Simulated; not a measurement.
All numbers below come from an electronic-structure code, DFT PBE, scalar-relativistic, plane waves, PAW. Settings: cutoff 420 eV, Γ-centred meshes spaced at most about 0.3 Å⁻¹, and about 0.25 Å⁻¹ or finer for metals (2π included), Gaussian smearing. No spin polarisation.

The zero of energy is the elements' standard structures at the same level; no fitted shifts are applied.

Temperature and zero-point effects are left out. Only the structures computed here compete, so a lower one can exist. Spin–orbit coupling, which can matter for Te, is left out. The reference form of Te is held partly by dispersion forces, which this level lacks.

A search for ZrGa2SiTe2 gave 5 distinct relaxed structures. Coordination counts Si or Te atoms around Ga and Zr (for each partner element, those within 1.25 times its shortest distance or 1.15 times the sum of covalent radii, where it is the nearest in units of that sum or under 1.3; the shortest distance is added where it is long for a bond; a slash parts the counts of unlike sites). Cells relaxed within their symmetry can be saddle points.

Question: What is the best candidate for ZrGa2SiTe2?

Answer: The one with space group P-3m1 (No. 164), reached from: random cell. It has a = 4.010 Å, c = 11.469 Å, 26.6 Å³/atom, no gap on the mesh. Around Zr lie 6 Te at 2.92 Å; Ga is surrounded by 3 Si at 2.57 Å, 1 Te at 2.85 Å and 3 Ga at 3.20 Å; Si is surrounded by 6 Ga at 2.57 Å; Te has 1 Ga at 2.85 Å and 3 Zr at 2.92 Å. Its energy over the elements is −0.34 eV/atom. A negative formation energy is needed for stability but isn't enough: competing phases decide. An observed structure of this formula, if there is one, may be missing.

```
CELL_PARAMETERS angstrom
4.00998 0.00000 0.00000
-2.00499 3.47275 0.00000
0.00000 0.00000 11.46866
ATOMIC_POSITIONS crystal
Zr 0.00000 0.00000 0.00000
Ga 0.66667 0.33333 0.59637
Ga 0.33333 0.66667 0.40363
Si 0.00000 0.00000 0.50000
Te 0.66667 0.33333 0.84520
Te 0.33333 0.66667 0.15480
```

Question: How much higher is the P-4m2 structure with 24.3 Å³/atom and coordination Zr 8, Ga 5 from 3.3 Å (reached from: Pr2FeSi2Ru type (P-4m2))?

Answer: 109 meV/atom. It has no gap on its mesh.

Question: How much higher is the Pmm2 structure with 24.1 Å³/atom and coordination Zr 6, Ga 2/5 (reached from: Ho2ZnCuSi2 type (Pmm2))?

Answer: 144 meV/atom. It has no gap on its mesh.
